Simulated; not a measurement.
Structure optimisation: palladium, omega (AlB2-type)

These are results of DFT, r2SCAN, plane waves (500 eV) with PAW, scalar-relativistic, not measurements. The PAW files were generated under PBE, with cores re-solved for the functional.

k-point mesh 8×8×12, Fermi-Dirac smearing 0.05 eV, starting moments 0.50 ×3 μB. Cell and atoms relax.

Starting structure:

```yaml
crystal:
  lattice:
    - [4.3646624039, 0.0, 0.0]
    - [-2.182331202, 3.7799085207, 0.0]
    - [0.0, 0.0, 2.6755380536]
  atoms:
    - { symbol: Pd, position: [0.0, 0.0, 0.0], spin: 0.5 }
    - { symbol: Pd, position: [0.3333333333, 0.6666666667, 0.5], spin: 0.5 }
    - { symbol: Pd, position: [0.6666666667, 0.3333333333, 0.5], spin: 0.5 }
hamiltonian:
  xc: r2scan
  pseudopotentials:
    kind: paw
    paw:
      Pd: "pseudopotentials/Pd.paw"
basis:
  ecutwfc: 500
  fft_grid_basis: typed
kpoints:
  mp_grid: { grid: [8, 8, 12], shift: [0, 0, 0] }
magnetization:
  spin_polarized: true
scf:
  occupations: { method: fermi_dirac, width: 0.05 }
relax:
  max_steps: 60
  f_tol: 0.01
  cell: {}
output:
  write_density: true
  write_potential: true
  elf: true
  volumetric_format: npy
```

**Question.** What cell does the relaxation end in?

**Answer.** P6/mmm (spin ignored) with a = 4.468 Å, c = 2.649 Å (c/a = 0.593); 15.27 Å³ per atom against 14.71 at the start (3.7 %).

**Question.** How much energy does the relaxation gain?

**Answer.** 21.7 meV per atom.

Path of the relaxation (the plane waves are chosen anew near the end, which can shift the energy a little):

```csv
step,E − E(final) (meV/atom),V (Å³/atom),P (GPa),max force (eV/Å)
0,21.68,14.714,7.47,0.000
1,6.60,15.639,-4.00,0.000
2,1.45,15.330,-0.77,0.000
3,1.09,15.259,0.03,0.000
4,1.09,15.262,0.00,0.000
5,0.00,15.262,0.04,0.000
6,0.01,15.265,0.00,0.000
7,0.00,15.265,0.00,0.000
```

**Question.** Which magnetic state does it end in?

**Answer.** ferromagnetic, net 0.19 μB per atom; moments 0.26, 0.17 ×2 μB.

The r2SCAN relaxation behind this (3 atoms in its input) needed 6 min (wall time) on one thread of Intel Xeon Platinum 8259CL (Skylake/Cascade Lake). Launch command: `dft run input.yaml --threads 1 --pin off --max-ram 3584MiB --backend cpu --events-out ev --progress --plain --runs-dir out`. The host was shared, and the program was a development build.
